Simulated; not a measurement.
**Hf3ZrSe8 (C2/m) at 3 levels of theory**

One geometry, relaxed with PBE; plane waves with PAW potentials, scalar-relativistic. No spin polarisation. Gaps are the least over mesh and band path; pressure is positive in compression.

```cif
data_structure
_symmetry_space_group_name_H-M 'C2/m'
_symmetry_Int_Tables_number 12
_cell_length_a 14.0161
_cell_length_b 7.5586
_cell_length_c 6.5453
_cell_angle_alpha 90.000
_cell_angle_beta 90.050
_cell_angle_gamma 90.000
_cell_volume 693.42
loop_
_atom_site_label
_atom_site_type_symbol
_atom_site_symmetry_multiplicity
_atom_site_Wyckoff_symbol
_atom_site_fract_x
_atom_site_fract_y
_atom_site_fract_z
_atom_site_occupancy
Zr1 Zr 2 a 0.00000 0.00000 0.00000 1
Hf1 Hf 2 b 0.00000 0.50000 0.00000 1
Hf2 Hf 4 h 0.00000 0.74986 0.50000 1
Se1 Se 4 i 0.88735 0.00000 0.33557 1
Se2 Se 4 i 0.88766 0.50000 0.33283 1
Se3 Se 8 j 0.88736 0.74837 0.83206 1
```

```
level  cutoff (eV)  k mesh  gap (eV)  pressure (GPa)
  PBE          420   6×6×6      0.49             0.0
```

What comes out on the same cell with r2SCAN, PBEsol?

```json
{"level": "r2SCAN", "cutoff (eV)": "500", "k mesh": "6×6×6", "gap (eV)": "0.82", "pressure (GPa)": "-1.0"}
{"level": "PBEsol", "cutoff (eV)": "420", "k mesh": "6×6×6", "gap (eV)": "0.43", "pressure (GPa)": "-2.7"}
```

Spin-orbit coupling matters for the bands of heavy elements and is left out. The cell holds layers, chains or molecules and no dispersion correction was added, so their binding is poorly described.

The cell was found from a structure generator's guess, not taken from experiment.

Wall-clock times with 12 atoms in the input, where recorded: PBEsol single point, 6.5 min; PBE single point, 7.7 min; PBE cell relaxation, 12 min; r2SCAN single point, 13 min. They ran on 4 threads of Intel Xeon at 2.5 GHz (Skylake/Cascade Lake). Launch command: `dft run input.yaml --threads 4 --pin off --max-ram 8192MiB --backend cpu --events-out ev --progress --plain --runs-dir out`. Each time covers all that its run computed. The hosts were shared, and the program was a development build.
